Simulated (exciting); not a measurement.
TeOs, 2 atoms in the cell. The structure is tetragonal, space group P4/mmm (No. 123). The conventional cell has a = 3.611 Å, b = 3.611 Å, c = 3.770 Å, α = 90.00°, β = 90.00°, γ = 90.00°. Te (site symmetry 4/mmm) is surrounded by 8 Os at 3.17 Å and 4 Te at 3.61 Å. Around Os (site symmetry 4/mmm) lie 8 Te at 3.17 Å and 4 Os at 3.61 Å. The cell was built by a generator and needn't be a form met in nature.

* Program: exciting sodium
* Task: single point
* Functional: PBE
* Potentials or basis: all-electron LAPW+lo, shipped species files, valence relativity iora*
* rgkmax: 8
* k mesh: 5 × 5 × 5
* Occupations: gaussian, width 0.027 eV
* Spin: no spin polarisation
* outputlevel: normal
* gmaxvr (cutoff of density and potential): 14 1/bohr
* lmaxapw (and lmaxmat): 10
* lmaxvr: 8
* nempty: 14
* Valence relativity: iora*
* epsengy: 1e-05 Ha
* epspot: 1e-05 Ha
* maxscl: 60
* Muffin-tin radii: Te 2.3, Os 2.3 bohr

Potentials or basis: all-electron LAPW+lo, shipped species files, valence relativity iora*.

Command:

```bash
$ OMP_NUM_THREADS=1 exciting_smp
```

Hardware: 1 thread of AMD EPYC 7571, with other jobs on the host.

Task: How long does it take, and how much memory?

Result: It took 2.2 min on 1 thread of AMD EPYC 7571, on a shared host, peak memory 0.15 GiB. Counts: scf iterations 19, plane waves 251.
